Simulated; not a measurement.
NaCl (CsCl type), relaxed with r2SCAN: space group Pm-3m (No. 221), cubic; a = 3.460 Å in the conventional setting, 20.70 Å³ an atom. Na is surrounded by 8 Cl at 3.00 Å; Cl is surrounded by 8 Na at 3.00 Å. It was then strained (isotropic on every length). Unstrained, HSE06 gives 5.429 eV (M → Γ, 6×6×6 mesh), and the band edges keep their places in every row. Stress is positive in compression. Values at 0 K without nuclear motion; spin polarisation is off, and the phase may be a hypothetical one.

```
strain (%)  ln(V/V₀)  ΔE_g, HSE06 (eV)  Δpressure, r2SCAN (GPa)
     -0.35   -0.0105            +0.040                    +0.32
     +2.93   +0.0866            -0.306                    -2.09
     +4.12   +0.1211            -0.417                    -2.69
```

Q: Fit ΔE_g = a x + b x² to these rows by least squares, with x = ln(V/V₀).

A: The normal equations take Σx² = 2.228e-02, Σx³ = 2.424e-03, Σx⁴ = 2.713e-04, ΣxΔE = -7.742e-02 and Σx²ΔE = -8.406e-03, and give a = -3.76 eV, b = +2.6 eV; the largest residual is 0.000 eV. a is the volume deformation potential of this gap.

Q: Fit the change of pressure in the same way.

A: Δpressure = -29.1 x + (57) x² GPa. So B₀ = 29.1 GPa and B′ ≈ 2 × 57/29.1 = 3.9; two terms over so wide a range bias B₀ by a few per cent and B′ by more; the gap's pressure coefficient at zero is −a/B₀ = +129 meV/GPa, with HSE06's a and r2SCAN's B₀.

Q: Predict the withheld row at +2.06 % (x = +0.0612).

A: ΔE_g ≈ -3.76 × (+0.0612) + (2.6) × (+0.0612)² = -0.220 eV, and Δpressure ≈ -1.57 GPa. The runs give -0.220 eV and -1.57 GPa, off by 0.000 eV and 0.00 GPa.

The meshes of the hybrids are coarse, so their gaps aren't converged to the digits shown.

Timing: 14 timed runs behind this (inputs of 2 atoms) needed 0.94 to 67 s of wall time each (median 3.7 s), on 4 threads of AMD EPYC 7R43 (Zen 3) or Arm Neoverse N1 (where recorded). Among them: r2SCAN single point (5 runs), 1.3 to 4 s each; r2SCAN relaxation, 3.1 s; HSE06 single point (5 runs), 17 to 67 s each. Each time covers all that its run computed. Some hosts were shared, and the program was a development build.
